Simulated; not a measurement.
This ZrSb2 structure is the end of a relaxation. The cell was found from a structure generator's guess, not taken from experiment.

Theory: DFT PBE, scalar-relativistic, plane waves, PAW. Cutoff 420 eV, Γ-centred mesh, Gaussian smearing, no spin polarisation.

```
Zr Sb
1.0
     3.17041    0.00000    0.00000
    -1.58521    2.74566    0.00000
     0.00000    0.00000    9.37298
Zr Sb
1 2
Direct
  0.00000 0.00000 0.00000
  0.00000 0.00000 0.32050
  0.00000 0.00000 0.67950
```

The zero of energy is the elements' standard structures at the same level; no fitted shifts are applied.

Problem. What space group does it have?

Solution. P6/mmm (No. 191). Conventional cell: a = 3.170 Å, c = 9.373 Å. Zr is surrounded by 2 Sb at 3.00 Å and 6 Zr at 3.17 Å; around Sb lie 1 Zr at 3.00 Å, 6 Sb at 3.17 Å and 1 Sb at 3.36 Å.

Problem. What is its formation energy per atom?

Solution. +0.26 eV/atom. A positive value: parting into the elements would lower its energy.

Problem. Is it a metal?

Solution. Yes, bands cross the Fermi level on the 18×18×6 mesh.

The last run used an 18×18×6 mesh (in the run's order of axes) for its 3-atom cell and Gaussian smearing of 0.10 eV. Spin–orbit coupling, which can matter for Sb, is left out. Symmetry constrained the relaxation, so the result can be a saddle point.

Wall-clock times with 3 atoms in the input, where recorded: PBE single point (2 runs), 5.4 to 13 s each; PBE cell relaxation (2 runs), 84 s to 3.2 min each. They ran on one thread of Arm Neoverse N1. Each time covers all that its run computed. The hosts were shared, and the program was a development build.
